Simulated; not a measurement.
# AlCl: the effect of exact exchange

The system is AlCl.

```
Al Cl
1.0
     0.00000    2.84863    2.84863
     2.84863    0.00000    2.84863
     2.84863    2.84863    0.00000
Al Cl
1 1
Direct
  0.50000 0.50000 0.50000
  0.00000 0.00000 0.00000
```

The cell was built by a generator and needn't be a form met in nature.

Alike in all runs:

* Program: an electronic-structure code
* Task: single point
* Functional: HSE06 form with a typed share of exact exchange
* Potentials or basis: built-in PAW
* Cutoff: 420 eV (not typed: the program's choice for these potentials)
* k mesh: 4 × 4 × 4
* Occupations: fermi-dirac, width 0.05 eV
* Spin: no spin polarisation

```csv
exact exchange,pressure (GPa)
0.05,4.5
0.1,4.5
0.15,4.5
0.2,4.6
0.25,4.8
0.3,?
0.4,7.6
0.5,7.8
```

Task: What does the run with exact exchange 0.3 give?

Result: Pressure 5.4 GPa.

Worked out: The pressure follows no smooth curve through the other rows.

Caveats: all runs use coarse meshes; the PAW data sets come from PBE, with cores solved anew for the run's functional, which leaves a small shift of forces and pressure; the thresholds are loose for stress.

Run times: 8 timed runs behind this (inputs of 2 atoms) needed 2.1 to 2.5 s of wall time each (median 2.4 s), on 2 threads of AMD EPYC 9R45 (Zen 5). Launch command: `dft run input.yaml --threads 2 --pin off --max-ram 5632MiB --backend cpu --events-out ev --progress --plain --runs-dir out`. The hosts were shared, so the times are rough. The program was a development build.
